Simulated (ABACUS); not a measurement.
GaF, 2 atoms in the cell. The typed cell holds 2 atoms: a = 2.888 Å, b = 2.888 Å, c = 3.916 Å, α = 90.00°, β = 90.00°, γ = 90.00°. The cell was built by a generator and needn't be a form met in nature. The cell isn't the ideal one: atoms moved at random, drawn with an rms of 0.05 Å.

```yaml
Program: ABACUS 3.10.1
Task: single point
Functional: PBE
Potentials_or_basis: PseudoDojo NC SR 0.4.1 PBE standard
Cutoff: 1143 eV
Density_cutoff: 4572 eV
Basis: plane waves
k_mesh: 9 × 9 × 7
Occupations: fermi-dirac, width 0.05 eV
Spin: no spin polarisation
Radial_cutoff_of_the_potentials_pseudo_rcut: 7 bohr
SCF_threshold_on_the_density: 1e-08
Max_SCF_steps: 100
Eigensolver: dav
Mixing: broyden
Mixing_share: 0.7
Symmetry_key: 1
Bands: 14
```

Potentials or basis: PseudoDojo NC SR 0.4.1 PBE standard, plane waves.

Run with:

```bash
$ OMP_NUM_THREADS=1 mpirun -np 4 abacus > log
```

Hardware: 4 MPI ranks on AMD EPYC 7R43 64-Core Processor (Zen 3), with other jobs on the host.

Q: Estimate the wall time of this run.

A: Wall time 40 s on 4 MPI ranks on AMD EPYC 7R43 64-Core Processor (Zen 3), on a shared host, peak memory 0.44 GiB a rank. Counts: scf iterations 9, k points 284, bands 14, ranks 4.
